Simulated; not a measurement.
# Energy ranking of Mg3ZrN3 structures

Theory: DFT PBE, scalar-relativistic, plane waves, PAW. All cells share a 420 eV cutoff and Γ-centred k meshes spaced at most about 0.3 Å⁻¹ (about 0.25 or finer for metals, 2π included). No spin polarisation.

Formation energies are uncorrected and refer to the elements' standard structures at the same level (N₂ as a molecule).

All energies are static (0 K, no zero-point motion). The comparison covers the computed candidates alone. A magnetic state wasn't ruled out in cells without spin, among them Pm-3m, Immm, P4mm.

Invented guesses were relaxed alike, and ends that match in structure were merged. ΔE counts from the first row. Coordination counts N atoms around Mg and Zr (those within 1.25 times the shortest such distance or 1.15 times the sum of covalent radii; a slash parts the counts of unlike sites).

```tsv
#	reached from	type and space group	atoms	Å³/atom	coordination	ΔE (meV/atom)	gap on mesh (eV)
1	random cell	Pm-3m (No. 221)	7	12.7	Mg 4, Zr 6	0	0.00
2	random cell	Immm (No. 71)	7	12.7	Mg 4/5, Zr 4	170	0.00
3	random cell	P4mm (No. 99)	7	13.3	Mg 3/5, Zr 4	239	0.00
```

The lowest: Space group Pm-3m (No. 221), cubic, a = 4.464 Å. Mg is surrounded by 4 N at 2.23 Å, 4 Zr at 3.16 Å and 8 Mg at 3.16 Å; around Zr lie 6 N at 2.23 Å and 12 Mg at 3.16 Å; around N lie 2 Zr at 2.23 Å and 4 Mg at 2.23 Å. Its energy over the elements is −0.92 eV/atom. A negative formation energy is needed for stability but isn't enough: competing phases decide. An observed structure of this formula, if there is one, may be missing.

```cif
data_structure
_symmetry_space_group_name_H-M 'P 1'
_symmetry_Int_Tables_number 1
_cell_length_a 4.4644
_cell_length_b 4.4644
_cell_length_c 4.4644
_cell_angle_alpha 90.000
_cell_angle_beta 90.000
_cell_angle_gamma 90.000
_cell_volume 88.98
loop_
_atom_site_label
_atom_site_type_symbol
_atom_site_fract_x
_atom_site_fract_y
_atom_site_fract_z
_atom_site_occupancy
Mg1 Mg 0.00000 0.50000 0.00000 1
Mg2 Mg 0.00000 0.00000 0.50000 1
Mg3 Mg 0.50000 0.00000 0.00000 1
Zr1 Zr 0.50000 0.50000 0.50000 1
N1 N 0.50000 0.00000 0.50000 1
N2 N 0.50000 0.50000 0.00000 1
N3 N 0.00000 0.50000 0.50000 1
```

The second: Space group Immm (No. 71), orthorhombic, a = 4.459 Å, b = 4.489 Å, c = 8.867 Å. Around Mg on a site of symmetry mm2 lie 1 N at 2.09 Å, 4 N at 2.24 Å, 8 Mg at 3.06–3.24 Å and 4 Zr at 3.07–3.23 Å; around Mg on a site of symmetry mmm lie 4 N at 2.23–2.30 Å, 4 Mg at 3.06 Å and 4 Zr at 3.16 Å; Zr has 4 N at 2.14–2.24 Å and 12 Mg at 3.07–3.23 Å; N on a site of symmetry mm2 has 1 Zr at 2.14 Å and 5 Mg at 2.24–2.30 Å; 1 more site not described. Counting N atoms around Mg and Zr, the first has Mg 4, Zr 6 and the second has Mg 4/5, Zr 4. Cells relaxed within their symmetry can be saddle points. Some types were kept out of the candidates beforehand, so the set may lack a known form.
